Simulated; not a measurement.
Input, command and steps of a relaxation.

```yaml
crystal:
  lattice:
    - [6.582792095, 0.0, 0.0]
    - [-3.2913960476, 5.7008651821, 0.0]
    - [0.0, 0.0, 6.4088928903]
  atoms:
    - { symbol: Se, position: [0.0, 0.0, 0.0] }
    - { symbol: Se, position: [0.0, 0.0, 0.5] }
    - { symbol: S, position: [0.26, 0.0, 0.25] }
    - { symbol: S, position: [0.26, 0.26, 0.75] }
    - { symbol: S, position: [0.0, 0.26, 0.25] }
    - { symbol: S, position: [0.74, 0.0, 0.75] }
    - { symbol: S, position: [0.74, 0.74, 0.25] }
    - { symbol: S, position: [0.0, 0.74, 0.75] }
basis:
  ecutwfc: 420
kpoints:
  mp_grid: { grid: [3, 3, 4] }
hamiltonian:
  xc: pbe
scf:
  occupations: { method: gaussian, width: 0.1 }
  lower_state_search: "off"
output:
  forces: true
  stress: true
  eigenvalues: true
relax:
  adjacent_minimum: "off"
  f_tol: 0.04
  max_steps: 70
  cell: { stress_tol: 0.4 }
```

```bash
dft run input.yaml --threads 1 --pin off --max-ram 2560MiB --backend cpu --events-out ev --progress --plain --runs-dir out
```

Computed with an electronic-structure code, DFT PBE, scalar-relativistic, plane waves, PAW.

Of 14 frames 10 are shown, positions in Å and forces in eV/Å; the SCF threshold varies from step to step. Steps run on the plane waves of an earlier cell, with a Pulay correction in the pressure. The basis is chosen afresh for the last frame, the zero of the energies, and at times for earlier ones too; energy and pressure step there, also at an unchanged geometry. The mark taken_back stands on steps that the optimiser undid.

```xyz
8
Lattice="6.5828 0.0000 0.0000 -3.2914 5.7009 0.0000 0.0000 0.0000 6.4089" Properties=species:S:1:pos:R:3:forces:R:3 pbc="T T T" step=1 free_energy_over_end_meV_per_atom=275.95 pressure_GPa=4.26
Se    0.0000    0.0000    0.0000    0.0000    0.0000    0.0000
Se    0.0000    0.0000    3.2044    0.0000    0.0000    0.0000
S     1.7115    0.0000    1.6022    2.0562    0.0000    0.0000
S     0.8558    1.4822    4.8067    1.0281    1.7807    0.0000
S    -0.8558    1.4822    1.6022   -1.0281    1.7807    0.0000
S     4.8713    0.0000    4.8067   -2.0562    0.0000    0.0000
S     2.4356    4.2186    1.6022   -1.0281   -1.7807    0.0000
S    -2.4356    4.2186    4.8067    1.0281   -1.7807    0.0000
8
Lattice="6.6694 0.0000 0.0000 -3.3347 5.7759 0.0000 0.0000 0.0000 6.0947" Properties=species:S:1:pos:R:3:forces:R:3 pbc="T T T" step=2 free_energy_over_end_meV_per_atom=109.22 pressure_GPa=-1.23
Se    0.0000    0.0000    0.0000    0.0000    0.0000    0.0000
Se    0.0000    0.0000    3.0473    0.0000    0.0000    0.0000
S     1.8764    0.0000    1.5237    0.1102    0.0000    0.0000
S     0.9382    1.6250    4.5710    0.0551    0.0954    0.0000
S    -0.9382    1.6250    1.5237   -0.0551    0.0954    0.0000
S     4.7930    0.0000    4.5710   -0.1102    0.0000    0.0000
S     2.3965    4.1509    1.5237   -0.0551   -0.0954    0.0000
S    -2.3965    4.1509    4.5710    0.0551   -0.0954    0.0000
8
Lattice="6.5284 0.0000 0.0000 -3.2642 5.6537 0.0000 0.0000 0.0000 5.9168" Properties=species:S:1:pos:R:3:forces:R:3 pbc="T T T" step=4 free_energy_over_end_meV_per_atom=94.20 pressure_GPa=-0.50
Se    0.0000    0.0000    0.0000    0.0000    0.0000    0.0000
Se    0.0000    0.0000    2.9584    0.0000    0.0000    0.0000
S     1.8937    0.0000    1.4792   -0.0409    0.0000    0.0000
S     0.9469    1.6400    4.4376   -0.0205   -0.0355    0.0000
S    -0.9469    1.6400    1.4792    0.0205   -0.0355    0.0000
S     4.6347    0.0000    4.4376    0.0409    0.0000    0.0000
S     2.3173    4.0137    1.4792    0.0205    0.0355    0.0000
S    -2.3173    4.0137    4.4376   -0.0205    0.0355    0.0000
8
Lattice="6.4049 0.0000 0.0000 -3.2025 5.5468 0.0000 0.0000 0.0000 5.9102" Properties=species:S:1:pos:R:3:forces:R:3 pbc="T T T" step=5 free_energy_over_end_meV_per_atom=91.64 pressure_GPa=0.01
Se    0.0000    0.0000    0.0000    0.0000    0.0000    0.0000
Se    0.0000    0.0000    2.9551    0.0000    0.0000    0.0000
S     1.8857    0.0000    1.4776    0.1032    0.0000    0.0000
S     0.9428    1.6330    4.4327    0.0516    0.0894    0.0000
S    -0.9428    1.6330    1.4776   -0.0516    0.0894    0.0000
S     4.5193    0.0000    4.4327   -0.1032    0.0000    0.0000
S     2.2596    3.9138    1.4776   -0.0516   -0.0894    0.0000
S    -2.2596    3.9138    4.4327    0.0516   -0.0894    0.0000
8
Lattice="6.0393 0.0000 0.0000 -3.0196 5.2302 0.0000 0.0000 0.0000 5.9055" Properties=species:S:1:pos:R:3:forces:R:3 pbc="T T T" step=7 free_energy_over_end_meV_per_atom=82.59 pressure_GPa=0.40
Se    0.0000    0.0000    0.0000    0.0000    0.0000    0.0000
Se    0.0000    0.0000    2.9527    0.0000    0.0000    0.0000
S     1.9005    0.0000    1.4764    0.1577    0.0000    0.0000
S     0.9502    1.6459    4.4291    0.0788    0.1365    0.0000
S    -0.9502    1.6459    1.4764   -0.0788    0.1365    0.0000
S     4.1388    0.0000    4.4291   -0.1577    0.0000    0.0000
S     2.0694    3.5843    1.4764   -0.0788   -0.1365    0.0000
S    -2.0694    3.5843    4.4291    0.0788   -0.1365    0.0000
8
Lattice="5.7142 0.0000 0.0000 -2.8571 4.9487 0.0000 0.0000 0.0000 5.9470" Properties=species:S:1:pos:R:3:forces:R:3 pbc="T T T" step=8 free_energy_over_end_meV_per_atom=64.02 pressure_GPa=1.11
Se    0.0000    0.0000    0.0000    0.0000    0.0000    0.0000
Se    0.0000    0.0000    2.9735    0.0000    0.0000    0.0000
S     1.9280    0.0000    1.4867    0.2949    0.0000    0.0000
S     0.9640    1.6697    4.4602    0.1475    0.2554    0.0000
S    -0.9640    1.6697    1.4867   -0.1475    0.2554    0.0000
S     3.7862    0.0000    4.4602   -0.2949    0.0000    0.0000
S     1.8931    3.2790    1.4867   -0.1475   -0.2554    0.0000
S    -1.8931    3.2790    4.4602    0.1475   -0.2554    0.0000
8
Lattice="5.2339 0.0000 0.0000 -2.6170 4.5327 0.0000 0.0000 0.0000 6.3792" Properties=species:S:1:pos:R:3:forces:R:3 pbc="T T T" step=10 free_energy_over_end_meV_per_atom=3.68 pressure_GPa=2.24
Se    0.0000    0.0000    0.0000    0.0000    0.0000    0.0000
Se    0.0000    0.0000    3.1896    0.0000    0.0000    0.0000
S     1.9893    0.0000    1.5948    0.1270    0.0000    0.0000
S     0.9946    1.7227    4.7844    0.0635    0.1100    0.0000
S    -0.9946    1.7227    1.5948   -0.0635    0.1100    0.0000
S     3.2447    0.0000    4.7844   -0.1270    0.0000    0.0000
S     1.6223    2.8100    1.5948   -0.0635   -0.1100    0.0000
S    -1.6223    2.8100    4.7844    0.0635   -0.1100    0.0000
8
Lattice="5.4202 0.0000 0.0000 -2.7101 4.6940 0.0000 0.0000 0.0000 6.4786" Properties=species:S:1:pos:R:3:forces:R:3 pbc="T T T" step=11 free_energy_over_end_meV_per_atom=9.87 pressure_GPa=-2.71 taken_back
Se    0.0000    0.0000    0.0000    0.0000    0.0000    0.0000
Se    0.0000    0.0000    3.2393    0.0000    0.0000    0.0000
S     2.0143    0.0000    1.6197   -0.0551    0.0000    0.0000
S     1.0071    1.7444    4.8590   -0.0276   -0.0477    0.0000
S    -1.0071    1.7444    1.6197    0.0276   -0.0477    0.0000
S     3.4059    0.0000    4.8590    0.0551    0.0000    0.0000
S     1.7030    2.9496    1.6197    0.0276    0.0477    0.0000
S    -1.7030    2.9496    4.8590   -0.0276    0.0477    0.0000
8
Lattice="5.3001 0.0000 0.0000 -2.6501 4.5901 0.0000 0.0000 0.0000 6.3870" Properties=species:S:1:pos:R:3:forces:R:3 pbc="T T T" step=13 free_energy_over_end_meV_per_atom=-0.30 pressure_GPa=0.07
Se    0.0000    0.0000    0.0000    0.0000    0.0000    0.0000
Se    0.0000    0.0000    3.1935    0.0000    0.0000    0.0000
S     2.0125    0.0000    1.5968   -0.0013    0.0000    0.0000
S     1.0063    1.7429    4.7903   -0.0006   -0.0011    0.0000
S    -1.0063    1.7429    1.5968    0.0006   -0.0011    0.0000
S     3.2876    0.0000    4.7903    0.0013    0.0000    0.0000
S     1.6438    2.8471    1.5968    0.0006    0.0011    0.0000
S    -1.6438    2.8471    4.7903   -0.0006    0.0011    0.0000
8
Lattice="5.3001 0.0000 0.0000 -2.6501 4.5901 0.0000 0.0000 0.0000 6.3870" Properties=species:S:1:pos:R:3:forces:R:3 pbc="T T T" step=14 free_energy_over_end_meV_per_atom=0.00 pressure_GPa=0.07
Se    0.0000    0.0000    0.0000    0.0000    0.0000    0.0000
Se    0.0000    0.0000    3.1935    0.0000    0.0000    0.0000
S     2.0125    0.0000    1.5968   -0.0010    0.0000    0.0000
S     1.0063    1.7429    4.7903   -0.0005   -0.0009    0.0000
S    -1.0063    1.7429    1.5968    0.0005   -0.0009    0.0000
S     3.2876    0.0000    4.7903    0.0010    0.0000    0.0000
S     1.6438    2.8471    1.5968    0.0005    0.0009    0.0000
S    -1.6438    2.8471    4.7903   -0.0005    0.0009    0.0000
```

The start puts this composition into another compound's structure type, which needn't suit it. The cell shrinks from 30.1 to 19.4 Å³ an atom, so the end can be far from any stable crystal. At the end the space group is P6_3/mcm (tolerance 0.05 Å).

The run took 110 s on 1 thread of Intel(R) Xeon(R) Platinum 8259CL CPU @ 2.50GHz (Skylake/Cascade Lake) (shared host), peak memory 0.55 GiB.

The k mesh is coarse. The cell holds chains, and where no dispersion correction was added their binding is poorly described.